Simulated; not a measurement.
A series in volume ratio on CaSe

Results calculated with an electronic-structure code, not measured. Plane-wave density functional theory, PAW datasets, Gaussian smearing 0.05 eV: equation of state, the given cell scaled in volume with shape and atoms relaxed at each volume.

The cell before it is scaled or strained (space group Fm-3m, No. 225):
```
cell vectors (Å)
   0.0000     2.9343     2.9343
   2.9343     0.0000     2.9343
   2.9343     2.9343     0.0000
atoms (fractions of the cell vectors)
Ca  0.50000  0.50000  0.50000
Se  0.00000  0.00000  0.00000
```

Settings of every row: paw set soft_2; functional PBEsol; spin treatment none; moment partition spheres; spin axis none; wave cutoff 420 eV; k mesh 10x10x10; symmetry use detected.

Atom hubbard u: 0 on all atoms.

| row | volume ratio | V (Å³/atom) | pressure (GPa) | energy above given cell (meV per atom) |
| --- | --- | --- | --- | --- |
| 1 | 0.96 | 24.253 | 2.306 | 7.01 |
| 2 | 0.98 | 24.758 | 1.091 | 1.68 |
| 3 | 1 | 25.264 | -0.005 | 0 |
| 4 | 1.02 | 25.769 | ? | ? |
| 5 | 1.04 | 26.274 | -1.887 | 6.17 |

Question: what pressure and energy above given cell should row 4 give?

Worked fit of pressure. Take u = (V_r/V)^(2/3) − 1 with V_r = 25.011 Å³ an atom, which is twice the finite (Eulerian) strain; such expansions in the strain, on which the Birch-Murnaghan equation of state is built, carry the rest volume and the bulk modulus. The shown rows have u = 0.02073, 0.0068, -0.00669, -0.03231. Least squares give pressure = 0.5293 + 81.419 × u + 205.48 × u² GPa; a straight line predicts inner rows, each left out in turn, worse (root mean square 0.09 against 0.003 GPa). The rows lie off it by 0.001, -0.001, 0.001, 0.000. The pressure vanishes at u = -0.0066, or V = 25.26 Å³ an atom, and there the bulk modulus with shape and atoms relaxed is B = −V dP/dV = (2/3)(1 + u) dP/du = 52.1 GPa. The withheld row has u = -0.01971, so the fit gives 0.5293 + 81.419 × (-0.01971) + 205.48 × (-0.01971)² = -0.996 GPa.

The calculation gave -0.994 GPa. The fit lies 0.002 GPa (0.048 % of the column's range) below it; its largest miss of a shown row is 0.001 GPa.

Worked fit of energy above given cell. Take u = (V_r/V)^(2/3) − 1 with V_r = 25.011 Å³ an atom, which is twice the finite (Eulerian) strain; such expansions in the strain, on which the Birch-Murnaghan equation of state is built, carry the rest volume and the bulk modulus. The shown rows have u = 0.02073, 0.0068, -0.00669, -0.03231. Least squares give energy above given cell = 0.408 + 124.24 × u + 9365.8 × u² meV per atom; a straight line predicts inner rows, each left out in turn, worse (root mean square 4.1 against 0.011 meV per atom). The rows lie off it by 0.00, -0.01, 0.00, 0.00. Its lowest point lies at u = -0.0066, or V = 25.26 Å³ an atom, and the curvature there gives the bulk modulus with shape and atoms relaxed, B = (4/9)(1 + u)² E″(u)/V = 52.1 GPa. The withheld row has u = -0.01971, so the fit gives 0.408 + 124.24 × (-0.01971) + 9365.8 × (-0.01971)² = 1.60 meV per atom.

The calculation gave 1.6 meV per atom. The fit meets it to the printed digit.

Cost: 5 of the runs behind this (PBEsol single point; inputs of 2 atoms) needed 1.3 to 3.4 s of wall time each (median 1.3 s), on 4 threads (processor not recorded). The program was a development build.
